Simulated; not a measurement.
One structure, 3 elements: RuC3, Si3Ru, Sn3Ru

Plane-wave DFT with scalar-relativistic PAW potentials, cutoff 420 eV, Γ-centred meshes chosen by cell and gap, Gaussian smearing with energies taken to zero width. Every cell was relaxed (cell and atoms) in a run of its own, within the symmetry of its start. Functional: PBE.

All members share space group Pm-3n and the same sites; only the element on one set of sites changes (C, Si, Sn). Members needn't be the stable form of their composition. Energies over the elements, where given, are against the elements' standard states in the same functional (H₂, N₂, O₂ and halogens uncorrected, Hg as a solid). The first member:

Space group Pm-3n (No. 223). a = 4.024 Å, b = 4.024 Å, c = 4.024 Å, α = 90.00°, β = 90.00°, γ = 90.00°
| atom | site | symmetry | x | y | z |
| --- | --- | --- | --- | --- | --- |
| Ru | 2a | m-3. | 0.0000 | 0.0000 | 0.0000 |
| C | 6c | -4m.2 | 0.0000 | 0.5000 | 0.2500 |

| compound | V (Å³/atom) | a (Å) | energy over elements (eV/atom) |
| --- | --- | --- | --- |
| RuC3 | 8.15 | 4.024 | 2.436 |
| Sn3Ru | 21.87 | 5.593 | 0.347 |

Predict the member with Si.

V (Å³/atom) 13.60, a (Å) 4.774, energy over elements (eV/atom) 0.079. Interpolating linearly in period between C and Sn would give 12.72 Å³/atom (6.5 % too small), with 1.740 eV/atom over the elements. Over the whole series the volume grows at each step down the group; all are metallic on the mesh; none is bound against its elements in this structure, and Si comes closest.

Cost: 7 timed runs behind this (inputs of 2 to 8 atoms) took 1.4 s to 3.8 min of wall time each (median 6.6 s), on 1 to 4 threads of Intel Xeon 6975P-C (Granite Rapids), where recorded. Launch command of the longest: `dft run input.yaml --threads 1 --pin off --max-ram 2560MiB --backend cpu --events-out ev --progress --plain --runs-dir out`. Some hosts were shared with other jobs. The program was a development build.
